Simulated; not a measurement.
The calculation used DFT PBE, scalar-relativistic, plane waves, PAW. All cells share a 420 eV cutoff and Γ-centred k meshes spaced at most about 0.3 Å⁻¹ (about 0.25 or finer for metals, 2π included). No spin polarisation.

All energies are static (0 K, no zero-point motion).

Compare these two cells of HfSi2B4, each relaxed at this level.

1.

```
Hf Si B
1.0
     3.17973    0.00000    0.00000
     0.00000    4.60242    0.00000
     0.00000    0.00000    5.26714
Hf Si B
1 2 4
Direct
  0.50000 0.00000 0.00000
  0.50000 0.50000 0.75098
  0.50000 0.50000 0.24902
  0.00000 0.80846 0.66741
  0.00000 0.80846 0.33259
  0.00000 0.19154 0.33259
  0.00000 0.19154 0.66741
```

2.

```
Hf Si B
1.0
     3.04096    0.00000    0.00000
    -1.52048    2.63355    0.00000
     0.00000    0.00000    9.71778
Hf Si B
1 2 4
Direct
  0.00000 0.00000 0.00000
  0.00000 0.00000 0.63271
  0.00000 0.00000 0.36729
  0.66667 0.33333 0.18619
  0.33333 0.66667 0.18619
  0.33333 0.66667 0.81381
  0.66667 0.33333 0.81381
```

Question: Which form is favoured at zero pressure, and by what margin per atom?

Answer: Cell 2 is lower, by 41 meV/atom. Cell 1 has space group Pmmm (No. 47), 11.0 Å³/atom and no gap on its mesh; cell 2 has space group P6/mmm (No. 191), 11.1 Å³/atom and no gap. Counting B atoms around Hf and Si (those within 1.25 times the shortest such distance or 1.15 times the sum of covalent radii, 1.27 where that leaves under three; the shortest distance is added where it exceeds 1.18 times the sum of covalent radii), cell 1 has Hf 8, Si 4 and cell 2 has Hf 12, Si 6 from 2.5 Å. Cell 1 holds B–B units of three or more atoms (shortest 1.76 Å); cell 2 holds B–B nets (shortest 1.76 Å). Even the lower one lies +0.04 eV/atom against the reference forms of the elements (uncorrected), so neither is stable at this level. Both come from invented guesses.

Spin–orbit coupling, which can matter for Hf, is left out. Cells relaxed within their symmetry can be saddle points.
